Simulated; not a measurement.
## Property card for HfSn2Se6

Theory: DFT PBE, scalar-relativistic, plane waves, PAW.

Settings: cutoff 420 eV, Γ-centred mesh 6×6×6 on the computed 9-atom cell, Gaussian smearing of 0.02 eV; no spin polarisation.

The structure is relaxed at this level of theory with its symmetry kept, and needn't be the ground state of this composition.

```
CELL_PARAMETERS angstrom
3.34343 1.93033 7.18456
-3.34343 1.93033 7.18456
0.00000 -3.86067 7.18456
ATOMIC_POSITIONS crystal
Hf 0.00000 0.00000 0.00000
Sn 0.66660 0.66660 0.66660
Sn 0.33340 0.33340 0.33340
Se 0.59586 0.25675 0.92661
Se 0.25675 0.92661 0.59586
Se 0.92661 0.59586 0.25675
Se 0.40414 0.74325 0.07339
Se 0.07339 0.40414 0.74325
Se 0.74325 0.07339 0.40414
```

* Space group: R-3 (No. 148)
* Volume per atom: 208.6 bohr³
* Formation energy from the elements' standard states (uncorrected): -0.613 eV/atom
* Kohn–Sham band gap: 0.35 eV
* Orbital (Löwdin) character of the top 1 eV of the valence band: Se 4p 93 %
* Orbital (Löwdin) character of the lowest 1 eV of the conduction band: Se 4p 36 %, Hf 5d 33 %, Sn 5s 25 %
* Bader charge by site (e): Hf (1 in the cell) 2.04, Sn (2 in the cell) 1.25, Se (6 in the cell) -0.76

Spin-orbit coupling is left out, which matters for the bands of heavy elements. The cell holds layers, chains or molecules and no dispersion correction was added, so their binding is poorly described.

Another cell of HfSn2Se6 relaxed alike, in P-3m1, lies 60 meV/atom lower, so this cell isn't the stable form at this level.

The cell was found from a structure generator's guess, not taken from experiment. Kohn–Sham gaps at this level usually fall short of measured ones. Löwdin shares on free-atom orbitals overweight diffuse shells in the empty bands.

Wall time of the runs with 9 atoms in the input, where recorded: PBE cell relaxation (2 runs), 2.1 to 8 min each; PBE single point, 5.9 min. They ran on one thread of Intel Xeon at 2.7 GHz. Launch command: `dft run input.yaml --threads 1 --pin off --max-ram 2560MiB --backend cpu --events-out ev --progress --plain --runs-dir out`. This isn't a like-for-like benchmark. The hosts were shared with other jobs. The program was a development build.
